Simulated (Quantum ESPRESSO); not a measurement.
The system is YN.

```
CELL_PARAMETERS angstrom
3.35489 0.00000 0.00000
-1.67744 2.90542 0.00000
0.00000 0.00000 3.05272
ATOMIC_POSITIONS crystal
Y 0.66667 0.33333 0.00000
N 0.33333 0.66667 0.50000
```

The cell was built by a generator and needn't be a form met in nature.

| Quantity | Value |
| --- | --- |
| Program | Quantum ESPRESSO 7.5 |
| Task | single point |
| Functional | PBE |
| Potentials or basis | SSSP 1.3 efficiency PBE |
| Cutoff | 816 eV |
| Density cutoff | 6531 eV |
| k mesh | 9 × 9 × 9 |
| Occupations | fermi-dirac, width 0.05 eV |
| Spin | no spin polarisation |

On this cell: pressure -0.3 GPa; largest force under 0.003 eV/Å; band gap on the k mesh 0.11 eV, direct.

The same run follows on a disturbed copy (atoms moved at random, drawn with an rms of 0.05 Å):

```
Y N
1.0
     3.35489    0.00000    0.00000
    -1.67744    2.90542    0.00000
     0.00000    0.00000    3.05272
Y N
1 1
Direct
  0.67574 0.34709 0.00966
  0.34432 0.69308 0.49398
```

Q: What does the disturbed cell give?

A: The energy moves by -0.2 meV/atom; pressure -0.2 GPa; largest force 0.142 eV/Å; band gap on the k mesh 0.53 eV, indirect (least direct gap 0.54 eV).

Forces in eV/Å, atoms in the order of the input:
```
Y   -0.041  0.115  0.072
N    0.041 -0.115 -0.072
```

Stress tensor (GPa, compression positive):
```
-0.06 -0.01  0.03
-0.01 -0.18 -0.09
 0.03 -0.09 -0.25
```

Caveats: an odd mesh through Γ misses points on the zone boundary, where band edges often lie.

Cost: of two timed runs behind this (PBE single point; inputs of 2 atoms), the shorter took 63 s of wall time and the longer 1.8 min, on one thread of Arm Neoverse V1. Launch command of the longer: `OMP_NUM_THREADS=1 pw.x -in pw.in > pw.out`. The hosts were shared, so the times are rough.
